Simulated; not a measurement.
# Energy ranking of AlIn3N4 structures

All numbers below come from DFT PBE, scalar-relativistic, plane waves, PAW. Settings: cutoff 420 eV, Γ-centred meshes spaced at most about 0.3 Å⁻¹ (2π included), Gaussian smearing. No spin polarisation.

Formation energies are uncorrected and refer to the elements' standard structures at the same level (N₂ as a molecule).

Temperature and zero-point effects are left out. The comparison covers the computed candidates alone. Kohn–Sham gaps at this level usually fall short of measured ones.

Invented guesses were relaxed alike, and ends that match in structure were merged. ΔE counts from the first row. Coordination counts N atoms around Al and In (those within 1.25 times the shortest such distance or 1.15 times the sum of covalent radii; the shortest distance is added where it is long for a bond). The ends were matched against large subsets of the Crystallography Open Database and the Materials Project, so a missing match doesn't prove that a structure is unreported.

| # | reached from | type and space group | atoms | Å³/atom | coordination | ΔE (meV/atom) | gap on mesh (eV) | in databases |
| --- | --- | --- | --- | --- | --- | --- | --- | --- |
| 1 | Al and In ordered on zinc blende sites | P-43m (No. 215) | 8 | 14.5 | Al 4, In 4 | 0 | 0.42 | no match |
| 2 | Al and In ordered on zinc blende sites | P-4m2 (No. 115) | 8 | 14.5 | Al 4, In 4 | 12 | 0.16 | no match |
| 3 | Al and In ordered on rock salt sites | Cmmm (No. 65) | 8 | 12.0 | Al 6, In 6 | 287 | 0.29 | no match |
| 4 | Al and In ordered on rock salt sites | Pm-3m (No. 221) | 8 | 12.1 | Al 6 from 2.3 Å, In 6 | 344 | 0.35 | no match |

The lowest: Space group P-43m (No. 215), cubic, a = 4.878 Å. Al is surrounded by 4 N at 1.93 Å; around In lie 4 N at 2.18 Å; N has 1 Al at 1.93 Å and 3 In at 2.18 Å. Its energy over the elements is −0.202 eV/atom. A negative formation energy is needed for stability but isn't enough: competing phases decide. An observed structure of this formula, if there is one, may be missing.

```cif
data_structure
_symmetry_space_group_name_H-M 'P-43m'
_symmetry_Int_Tables_number 215
_cell_length_a 4.8783
_cell_length_b 4.8783
_cell_length_c 4.8783
_cell_angle_alpha 90.000
_cell_angle_beta 90.000
_cell_angle_gamma 90.000
_cell_volume 116.09
loop_
_atom_site_label
_atom_site_type_symbol
_atom_site_symmetry_multiplicity
_atom_site_Wyckoff_symbol
_atom_site_fract_x
_atom_site_fract_y
_atom_site_fract_z
_atom_site_occupancy
Al1 Al 1 a 0.00000 0.00000 0.00000 1
In1 In 3 c 0.00000 0.50000 0.50000 1
N1 N 4 e 0.22888 0.22888 0.77112 1
```

The second: Space group P-4m2 (No. 115), tetragonal, a = 3.443 Å, c = 9.806 Å. Al is surrounded by 4 N at 1.96 Å; around In on a site of symmetry 2mm lie 4 N at 2.17–2.18 Å; In on a site of symmetry -4m2 has 4 N at 2.17 Å; N on its first site has 2 Al at 1.96 Å and 2 In at 2.18 Å; 1 more site not described. Counting N atoms around Al and In, the first and the second both have Al 4, In 4. Shaken at random and relaxed again, row 2 came back. Cells without such a test can be saddle points.

```
Al In N
1.0
     3.44326    0.00000    0.00000
     0.00000    3.44326    0.00000
     0.00000    0.00000    9.80558
Al In N
1 3 4
Direct
  0.00000 0.00000 0.00000
  0.50000 0.50000 0.23149
  0.00000 0.00000 0.50000
  0.50000 0.50000 0.76851
  0.50000 0.00000 0.09555
  0.00000 0.50000 0.36582
  0.50000 0.00000 0.63418
  0.00000 0.50000 0.90445
```

Some structure types and database cells were kept out of the candidates from the start, so a known form may be missing.
